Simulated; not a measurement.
Put Cu₂O in Fd-3m (No. 227): Cu on 16d; O on 8b. The cell of Cu₂O is invented: 4-connected net, bridging atoms on its edges.

The calculation used DFT PBE, scalar-relativistic, plane waves, PAW. Cutoff 420 eV, Γ-centred mesh, Gaussian smearing, no spin polarisation.

Formation energies are uncorrected and refer to the elements' standard structures at the same level (O₂ as a molecule).

Question: Which cell and coordinates does it relax to?

Answer:

Space group Fd-3m:1 (No. 227). a = 8.486 Å, b = 8.486 Å, c = 8.486 Å, α = 90.00°, β = 90.00°, γ = 90.00°
```tsv
atom	site	symmetry	x	y	z
Cu	16d	.-3m	0.1250	0.8750	0.3750
O	8b	-43m	0.0000	0.0000	0.5000
```

It has the anti-beta-cristobalite type. Cu has 2 O at 1.84 Å; O is surrounded by 4 Cu at 1.84 Å.

Question: Where does its energy lie, and is it a metal?

Answer: The energy over the elements is −0.251 eV/atom and the gap on the 6×6×6 mesh of the 6-atom cell is 1.05 eV. A negative formation energy is needed for stability but isn't enough: competing phases decide.

The last run used Gaussian smearing of 0.02 eV. Kohn–Sham gaps at this level usually fall short of measured ones. No Hubbard U is applied to the 3d shell of Cu. Symmetry constrained the relaxation, so the result can be a saddle point.

Wall-clock times with 6 atoms in the input, where recorded: PBE single point, 37 s; PBE cell relaxation, 64 s. They ran on one thread of Arm Neoverse V1. Launch command: `dft run input.yaml --threads 1 --pin off --max-ram 2560MiB --backend cpu --events-out ev --progress --plain --runs-dir out`. Each time covers all that its run computed. The hosts were shared with other jobs. The program was a development build.
